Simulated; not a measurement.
Relaxed free-standing sheet of WSe₂ (a trial structure of the 1H type):

```
CELL_PARAMETERS angstrom
3.28569 0.00000 0.00000
-1.64284 2.84549 0.00000
0.00000 0.00000 32.00000
ATOMIC_POSITIONS crystal
W 0.00000 0.00000 0.50000
Se 0.33333 0.66667 0.55264
Se 0.33333 0.66667 0.44736
```

Theory: DFT PBE+D3(BJ), scalar-relativistic, plane waves, PAW. Cutoff 420 eV; k points 12×12×1 on the computed 3-atom cell (Γ-centred); Gaussian smearing, width 0.02 eV; no spin polarisation. No periodic images along c.

```
Band gap on the sampled k points                  : 1.65 eV
Least direct gap                                  : 1.67 eV
Ionisation potential from the Kohn-Sham band edge : 5.06 eV
Electron affinity from the Kohn-Sham band edge    : 3.40 eV
Bader charges (e)                                 : W1 1.08, Se2 -0.54, Se3 -0.54
```

Spin-orbit coupling is left out, which matters for the bands of heavy elements.

Cost: 1 run of about 2.7 core-minutes, on Intel Xeon Processor @ 2.70GHz (shared hosts).